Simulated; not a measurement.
**Formation energy of HgSe**

```
Hg Se
1.0
     0.00000    2.89738    2.89738
     2.89738    0.00000    2.89738
     2.89738    2.89738    0.00000
Hg Se
1 1
Cartesian
  0.0000 0.0000 0.0000
  2.8974 2.8974 2.8974
```

The cell comes from a relaxation on PAW files under the same functional, begun from a database entry that needn't be the ground state.

All numbers are PBE results (scalar-relativistic) from the program, with a Γ-centred 12×12×12 k mesh, Fermi–Dirac smearing of 0.05 eV, no spin polarisation. Methods: LAPW: all electrons, basis error target 0.5 meV/atom; PAW: frozen-core files, cutoff 420 eV; norm-conserving: pseudopotentials, cutoff 1170 eV.

The elements are taken as Hg alpha-Hg, Se trigonal Se, each relaxed on PAW files under the same functional and computed by the same method as the compound; zero-point and thermal terms are left out. PBE lacks dispersion, which leaves layered or molecular solids underbound, be they references or the compound itself.

Spin–orbit coupling is left out, which matters for the heavy atoms. The norm-conserving files are those that the library serves for this functional.

What is the formation energy by LAPW, and how far do the other methods lie from it?

-0.060 eV/atom; PAW -0.7 meV/atom; norm-conserving -3.5 meV/atom. The compound is bound against these elements; other compounds of the system weren't compared.

Give the LAPW value for one formula unit in kJ/mol.

-0.060 eV/atom × 2 atoms × 96.485 kJ/(mol·eV) = -11.6 kJ/mol, at zero temperature and without zero-point motion.

How does the cell move when LAPW relaxes it further?

It takes no step: the LAPW pressure of -0.02 GPa and the forces already lie within the run's tolerances.

Run times: 4 timed runs behind this (inputs of 2 atoms) took 6.8 to 43 s of wall time each, on one thread of Arm Neoverse V1. Launch command: `dft run input.yaml --threads 1 --pin off --max-ram 2048MiB --backend cpu --events-out ev --progress --plain --runs-dir out`. The hosts were shared, so the times are rough. The program was a development build.
